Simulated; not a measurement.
Level of theory: DFT PBE, scalar-relativistic, plane waves, PAW. All cells share a 420 eV cutoff and Γ-centred k meshes spaced at most about 0.3 Å⁻¹ (about 0.25 or finer for metals, 2π included). No spin polarisation.

Each guess is relaxed in cell and atoms at zero pressure, on a coarse mesh first where it starts far from rest and then on a converged one. The steps can't lower the symmetry of the start, but it can rise. Energies are static (0 K, no zero-point motion).

Two unrelaxed guesses for Al2Cl:

A.

Space group P4mm (No. 99). a = 3.789 Å, b = 3.789 Å, c = 4.767 Å, α = 90.00°, β = 90.00°, γ = 90.00°
```csv
atom,site,symmetry,x,y,z
Al,2c,2mm.,0.5000,0.0000,0.3480
Cl,1a,4mm,0.0000,0.0000,0.3848
```

B.

Space group Pn-3m:1 (No. 224). a = 5.055 Å, b = 5.055 Å, c = 5.055 Å, α = 90.00°, β = 90.00°, γ = 90.00°
| atom | site | symmetry | x | y | z |
| --- | --- | --- | --- | --- | --- |
| Al | 4c | .-3m | 0.2500 | 0.2500 | 0.7500 |
| Cl | 2a | -43m | 0.0000 | 0.0000 | 0.0000 |

**Question.** Do they relax into the same structure? If not, which is lower?

**Answer.** No. A ends lower, by 0.64 eV/atom. A: P4mm at 22.8 Å³/atom → P4/mmm at 24.2 Å³/atom; B: Pn-3m at 21.5 Å³/atom → Pn-3m (cuprite type) at 38.0 Å³/atom. Counting Cl atoms around Al (those within 1.25 times the shortest such distance or 1.15 times the sum of covalent radii; the shortest distance is added where it is long for a bond), the end of A has Al 4 from 3.1 Å and the end of B has Al 2 from 2.6 Å. End of A. Conventional cell: a = 3.821 Å, c = 4.970 Å. Around Al lie 4 Al at 2.70 Å and 4 Cl at 3.13 Å; around Cl lie 8 Al at 3.13 Å and 4 Cl at 3.82 Å (long contacts). End of B. Conventional cell: a = 6.112 Å. Al is surrounded by 2 Cl at 2.65 Å; Cl is surrounded by 4 Al at 2.65 Å.

Ends held by symmetry can be saddle points. Neither end is the lowest form computed: that has space group P4/nmm (No. 129) and lies 258 meV/atom below the better end. No dispersion correction is applied, so the spacing and binding between layers, chains or molecules are poorly described (P4/mmm), and this can change margins and order among such cells. In P4/mmm an odd number of electrons in the primitive cell allows no gap without spin; a larger cell or a magnetic state could open one. Some structure types and database cells were kept out of the candidates from the start, so a known form may be missing.
